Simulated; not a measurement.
# Be3CdS4 (Pmn2_1) at 2 levels of theory

One geometry, relaxed with PBE; plane waves with PAW potentials, scalar-relativistic. No spin polarisation. Gaps are the least over mesh and band path; pressure is positive in compression.

```cif
data_structure
_symmetry_space_group_name_H-M 'Pmn2_1'
_symmetry_Int_Tables_number 31
_cell_length_a 7.2617
_cell_length_b 6.2497
_cell_length_c 5.9446
_cell_angle_alpha 90.000
_cell_angle_beta 90.000
_cell_angle_gamma 90.000
_cell_volume 269.79
loop_
_atom_site_label
_atom_site_type_symbol
_atom_site_symmetry_multiplicity
_atom_site_Wyckoff_symbol
_atom_site_fract_x
_atom_site_fract_y
_atom_site_fract_z
_atom_site_occupancy
Be1 Be 2 a 0.50000 0.81517 0.99951 1
Be2 Be 4 b 0.74951 0.33926 0.99921 1
Cd1 Cd 2 a 0.50000 0.16168 0.50437 1
S1 S 2 a 0.50000 0.78358 0.35755 1
S2 S 4 b 0.77847 0.35283 0.35673 1
S3 S 2 a 0.50000 0.15400 0.92669 1
```

```
level  cutoff (eV)  k mesh  gap (eV)  pressure (GPa)
  PBE          420   4×4×4      3.22             0.0
```

**Question.** What comes out on the same cell with PBEsol?

**Answer.**
```tsv
level	cutoff (eV)	k mesh	gap (eV)	pressure (GPa)
PBEsol	420	4×4×4	3.08	-2.6
```

The structure comes from a proposed guess; another structure or a mixture of phases may lie lower.

Wall time of the runs with 16 atoms in the input, where recorded: PBE cell relaxation (2 runs), 59 s to 4 min each; PBEsol single point, 8.2 min; PBE single point, 8.6 min. They ran on one thread of AMD EPYC 7R43 (Zen 3). The times give a sense of scale, and aren't a controlled comparison. The hosts were shared, and the program was a development build.
